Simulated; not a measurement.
Theory: DFT PBE, scalar-relativistic, plane waves, PAW. All cells share a 420 eV cutoff and Γ-centred k meshes spaced at most about 0.3 Å⁻¹ (about 0.25 or finer for metals, 2π included). No spin polarisation in the final relaxations.

All energies are static (0 K, no zero-point motion).

Two relaxed structures of BW3:

1.

```yaml
crystal:
  lattice:
    - [4.08757, 0.00000, 0.00000]
    - [0.00000, 4.08757, 0.00000]
    - [0.00000, 0.00000, 3.36198]
  atoms:
    - { symbol: B, position: [0.50000, 0.50000, 0.50000] }
    - { symbol: W, position: [0.00000, 0.00000, 0.50000] }
    - { symbol: W, position: [0.00000, 0.50000, 0.00000] }
    - { symbol: W, position: [0.50000, 0.00000, 0.00000] }
```

2.

```yaml
crystal:
  lattice:
    - [0.00000, 3.04722, 3.04722]
    - [3.04722, 0.00000, 3.04722]
    - [3.04722, 3.04722, 0.00000]
  atoms:
    - { symbol: B, position: [0.00000, 0.00000, 0.00000] }
    - { symbol: W, position: [0.25000, 0.25000, 0.25000] }
    - { symbol: W, position: [0.75000, 0.75000, 0.75000] }
    - { symbol: W, position: [0.50000, 0.50000, 0.50000] }
```

Task: Which would you expect to be lower, and how large is the difference?

Result: Cell 1 is lower, by 139 meV/atom. Cell 1 has B and W ordered on fcc sites, space group P4/mmm (No. 123), 14.0 Å³/atom and no gap on its mesh; cell 2 has the BiF3 (D0_3) type, space group Fm-3m (No. 225), 14.1 Å³/atom and no gap. Counting W atoms around B (those within 1.25 times the shortest such distance or 1.15 times the sum of covalent radii; a plus sign parts nearer from farther groups), cell 1 has B 8+4 and cell 2 has B 8+6. Even the lower one lies +0.60 eV/atom against the reference forms of the elements (uncorrected), so neither is stable at this level. Both come from invented guesses. A third cell relaxed alike, in P6_3/mmc, lies 0.53 eV/atom below the lower of the two.

These runs have no spin–orbit coupling, which can matter for W. A magnetic state wasn't ruled out in cells without spin, among them P4/mmm, Fm-3m. Cells relaxed within their symmetry can be saddle points.

Time and hardware: 3 of the runs behind this (PBE cell relaxation; inputs of 4 to 8 atoms) needed 37 s to 2.3 min of wall time each, on one thread of Arm Neoverse V1. Launch command: `dft run input.yaml --threads 1 --pin off --max-ram 2560MiB --backend cpu --events-out ev --progress --plain --runs-dir out`. The hosts were shared, and the program was a development build.
